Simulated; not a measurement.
MgReSe₃: from a trial structure to a relaxed crystal

All numbers below come from DFT PBE, scalar-relativistic, plane waves, PAW. Cutoff 420 eV, Γ-centred k mesh, Gaussian smearing, collinear spin, first started from parallel moments.

MgReSe₃ was placed on the cubic perovskite structure type (Pm-3m, No. 221), with Re in place of Sr, Mg in place of Ti, Se in place of O, at a guessed volume.

```
CELL_PARAMETERS angstrom
4.72643 0.00000 0.00000
0.00000 4.72643 0.00000
0.00000 0.00000 4.72643
ATOMIC_POSITIONS crystal
Mg 0.50000 0.50000 0.50000
Re 0.00000 0.00000 0.00000
Se 0.00000 0.50000 0.50000
Se 0.50000 0.00000 0.50000
Se 0.50000 0.50000 0.00000
```

Cell and atoms relax at zero pressure; the relaxation can't lower the symmetry of the start. After a coarse first stage the cell is made exact in the group found at 0.06 Å.

The zero of energy is the elements' standard structures at the same level; no fitted shifts are applied.

(1) Describe the relaxed structure.

(2) What are its volume, energy, gap and moment?

Answers

(1) It keeps Pm-3m (No. 221). The result still has the cubic perovskite structure. Conventional cell: a = 4.950 Å. Mg is coordinated by 6 Se at 2.48 Å; Re has 12 Se at 3.50 Å; Se is coordinated by 2 Mg at 2.48 Å.

```cif
data_structure
_symmetry_space_group_name_H-M 'Pm-3m'
_symmetry_Int_Tables_number 221
_cell_length_a 4.9502
_cell_length_b 4.9502
_cell_length_c 4.9502
_cell_angle_alpha 90.000
_cell_angle_beta 90.000
_cell_angle_gamma 90.000
_cell_volume 121.30
loop_
_atom_site_label
_atom_site_type_symbol
_atom_site_symmetry_multiplicity
_atom_site_Wyckoff_symbol
_atom_site_fract_x
_atom_site_fract_y
_atom_site_fract_z
_atom_site_occupancy
Mg1 Mg 1 b 0.50000 0.50000 0.50000 1
Re1 Re 1 a 0.00000 0.00000 0.00000 1
Se1 Se 3 c 0.00000 0.50000 0.50000 1
```

(2) The volume per atom is 24.26 Å³, the density is 6.13 g/cm³ and the energy over the elements is 1.09 eV/atom. The gap on the 8×8×8 mesh is 0 eV (a metal) and the net moment per atom is 0.64 μB. The largest site moment is 4.02 μB.

The final run used a 8×8×8 mesh on its 5-atom cell and 0.10 eV smearing. The k mesh leaves about 4 meV/atom of noise in metals. Spin–orbit coupling is left out. A structure relaxed within its symmetry needn't be a true minimum.

Cost: 3 runs of about 1.9 core-minutes in all, on Arm Neoverse V2 (shared hosts).